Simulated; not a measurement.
# Is this Ti₃C₂ stable against decomposition?

Computed with DFT PBE, scalar-relativistic, plane waves, PAW. Settings: cutoff 420 eV, Γ-centred meshes spaced at most about 0.3 Å⁻¹, and about 0.25 Å⁻¹ or finer for metals (2π included), Gaussian smearing. No spin polarisation.

Formation energies are uncorrected and refer to the elements' standard structures at the same level.

Temperature and zero-point effects are left out. For metals, differences of a few meV/atom aren't resolved. The reference form of C is held partly by dispersion forces, which this level lacks.

The competitors are the elements and 4 reference phases of this chemical system (from databases or known types: Ti2C, Ti3C2, Ti8C5, TiC), relaxed at the same level; other known phases may be missing.

The candidate was reached from: Y2O3 type (P-3m1).

```yaml
crystal:
  lattice:
    - [3.09564, 0.00000, 0.00000]
    - [-1.54782, 2.68090, 0.00000]
    - [0.00000, 0.00000, 7.30789]
  atoms:
    - { symbol: Ti, position: [0.00000, 0.00000, 0.00000] }
    - { symbol: Ti, position: [0.33333, 0.66667, 0.67892] }
    - { symbol: Ti, position: [0.66667, 0.33333, 0.32108] }
    - { symbol: C, position: [0.33333, 0.66667, 0.17649] }
    - { symbol: C, position: [0.66667, 0.33333, 0.82351] }
```

**Question.** Where does it stand against these competitors?

**Answer.** Not stable. Its formation energy is -0.740 eV/atom. The lowest competing mixture at this composition is this:

```csv
phase,space group,source,share of atoms,ΔE_f (eV/atom)
TiC,Fm-3m (No. 225),textbook type,0.1333,-0.831
Ti8C5,R-3m (No. 166),Materials Project,0.8667,-0.744
```

The mixture lies at -0.756 eV/atom, and the candidate lies 16 meV/atom above it. The candidate matches no cell in the subsets of the Crystallography Open Database and the Materials Project at hand. That margin is within the range where metastable phases are often made. Checks: no imaginary mode on a 3×3×1 q mesh.
